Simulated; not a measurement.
Polymorphs of ZnCd2O3

These are results of DFT PBE, scalar-relativistic, plane waves, PAW, not measurements. All cells share a 420 eV cutoff and Γ-centred k meshes spaced at most about 0.3 Å⁻¹ (about 0.25 or finer for metals, 2π included). No spin polarisation.

Formation energies are uncorrected and refer to the elements' standard structures at the same level (O₂ as a molecule).

All energies are static (0 K, no zero-point motion). Only the structures computed here compete, so a lower one can exist. The zero gap of I-4m2, P3m1, P-3m1, I4/mmm may come from the functional, which often closes small gaps.

Invented guesses were relaxed alike, and ends that match in structure were merged. ΔE counts from the first row. Coordination counts O atoms around Cd and Zn (those within 1.25 times the shortest such distance or 1.15 times the sum of covalent radii, 1.27 where that leaves under three). The ends were matched against large subsets of the Crystallography Open Database and the Materials Project, so a missing match doesn't prove that a structure is unreported.

```csv
#,reached from,type and space group,atoms,Å³/atom,coordination,ΔE (meV/atom),gap on mesh (eV),in databases
1,Zn and Cd ordered on zinc blende sites,I-4m2 (No. 119),6,15.2,"Zn 4, Cd 4",0,0.00,no match
2,Zn and Cd ordered on zinc blende sites,P3m1 (No. 156),6,15.3,"Zn 4, Cd 4",22,0.00,no match
3,Zn and Cd ordered on rock salt sites,P-3m1 (No. 164),6,12.4,"Zn 6, Cd 6",53,0.00,no match
4,Zn and Cd ordered on rock salt sites,I4/mmm (No. 139),6,12.5,"Zn 6, Cd 6",77,0.00,no match
```

The lowest: Space group I-4m2 (No. 119), tetragonal, a = 3.482 Å, c = 15.061 Å. Around Zn lie 4 O at 2.02 Å; around Cd lie 4 O at 2.21–2.22 Å; O on a site of symmetry 2mm has 2 Zn at 2.02 Å and 2 Cd at 2.22 Å; O on a site of symmetry -4m2 is surrounded by 4 Cd at 2.21 Å. Its energy over the elements is −1.12 eV/atom. Whether it is stable depends on the other phases of the system, which aren't compared here. An observed structure of this formula, if there is one, may be missing.

```
Zn Cd O
1.0
    -1.74082    1.74082    7.53062
     1.74082   -1.74082    7.53062
     1.74082    1.74082   -7.53062
Zn Cd O
1 2 3
Direct
  0.00000 0.00000 0.00000
  0.65926 0.65926 0.00000
  0.34074 0.34074 0.00000
  0.43171 0.93171 0.50000
  0.06829 0.56829 0.50000
  0.75000 0.25000 0.50000
```

The second: Space group P3m1 (No. 156), trigonal, a = 3.483 Å, c = 8.722 Å. Around Zn lie 1 O at 1.96 Å and 3 O at 2.09 Å; Cd on its first site is surrounded by 4 O at 2.20–2.22 Å; Cd on its second site has 4 O at 2.19–2.20 Å; around O on its first site lie 4 Cd at 2.20 Å; 2 more sites not described. Counting O atoms around Cd and Zn, the first and the second both have Zn 4, Cd 4. Cells relaxed within their symmetry can be saddle points.

```cif
data_structure
_symmetry_space_group_name_H-M 'P3m1'
_symmetry_Int_Tables_number 156
_cell_length_a 3.4834
_cell_length_b 3.4834
_cell_length_c 8.7221
_cell_angle_alpha 90.000
_cell_angle_beta 90.000
_cell_angle_gamma 120.000
_cell_volume 91.66
loop_
_atom_site_label
_atom_site_type_symbol
_atom_site_symmetry_multiplicity
_atom_site_Wyckoff_symbol
_atom_site_fract_x
_atom_site_fract_y
_atom_site_fract_z
_atom_site_occupancy
Zn1 Zn 1 a 0.00000 0.00000 0.33459 1
Cd1 Cd 1 b 0.33333 0.66667 0.01422 1
Cd2 Cd 1 c 0.66667 0.33333 0.66007 1
O1 O 1 c 0.66667 0.33333 0.91230 1
O2 O 1 a 0.00000 0.00000 0.55969 1
O3 O 1 b 0.33333 0.66667 0.26913 1
```

Some candidate types were left out of the draw beforehand, so a known form may be missing.
